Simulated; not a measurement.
**Relativistic treatment of VO**

```
CELL_PARAMETERS angstrom
0.00000 2.12274 2.12274
2.12274 0.00000 2.12274
2.12274 2.12274 0.00000
ATOMIC_POSITIONS crystal
V 0.00000 0.00000 0.00000
O 0.50000 0.50000 0.50000
```

Atoms are numbered in the order listed.

Conventional cell: a = 4.245 Å, b = 4.245 Å, c = 4.245 Å, α = 90.00°, β = 90.00°, γ = 90.00°. V (atom 1) is surrounded by 6 O at 2.12 Å. O (atom 2) is surrounded by 6 V at 2.12 Å.

The cell was built from the rocksalt type and relaxed in the same program, and has space group Fm-3m; it needn't be a known or the stable phase.

Semilocal functionals without U often leave such compounds metallic or with too small a gap, and the real magnetic order may differ.

Other magnetic orders may lie lower; this is the state that the run reached.

One fixed cell is solved with PBE by full-potential LAPW under different relativistic treatments. Pressure is positive in compression.

The runs use a Γ-centred 13×13×13 k mesh, Fermi–Dirac smearing of 0.03 eV, basis error target 0.5 meV/atom, spin-polarised from start moments V1 1.5 μB.

```tsv
setting	P (GPa)	lowest level at Γ above −25 eV, from the valence-band top or, without a gap, the Fermi level (eV)
scalar-relativistic	0.08	-22.24
non-relativistic	?	?
with spin–orbit coupling	0.08	-22.24
```

What belongs in the row "non-relativistic", column "P (GPa)"?

2.04.

Give the missing entry: row "non-relativistic", column "lowest level at Γ above −25 eV, from the valence-band top or, without a gap, the Fermi level (eV)".

-22.09.

Timing: 3 timed runs behind this (inputs of 2 atoms) took 54 s to 10 min of wall time each, on one thread (processor not recorded). The program was a development build.
